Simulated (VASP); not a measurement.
The system is ScSi.

```
Sc Si
1.0
     0.00000    2.50743    2.50743
     2.50743    0.00000    2.50743
     2.50743    2.50743    0.00000
Sc Si
1 1
Direct
  0.00000 0.00000 0.00000
  0.50000 0.50000 0.50000
```

The cell was built by a generator and needn't be a form met in nature.

Base run:

| Item | Value |
| --- | --- |
| Program | VASP 6.6.1 |
| Functional | PBE |
| Potentials or basis | VASP PAW PBE potentials, release 64 (Sc_sv, Si) |
| Cutoff | 520 eV |
| k mesh | 9 × 9 × 9 |
| Occupations | fermi-dirac, width 0.05 eV |
| Spin | no spin polarisation |

Its results: band gap on the k mesh none (metal or under the smearing width); pressure 30.5 GPa.

**Question.** The run is repeated on the same cell with these changes: functional from PBE to r2SCAN. What comes out?

**Answer.** Band gap on the k mesh none (metal or under the smearing width); pressure 32.2 GPa.

Caveats: the pressure on the cell as given is tens of GPa; the PAW data sets were made with another functional, which shifts forces and pressure a little (some runs).

Not every run made on this cell is shown here.

Wall time of the runs with 2 atoms in the input: PBE single point, 16 s on one MPI rank of Intel Xeon Platinum 8259CL (Skylake/Cascade Lake); r2SCAN single point, 74 s on one MPI rank of AMD EPYC 9R45 (Zen 5). Launch command: `mpirun -np 1 vasp_std > vasp.out`. This isn't a like-for-like benchmark. The hosts were shared with other jobs, which can slow a run.
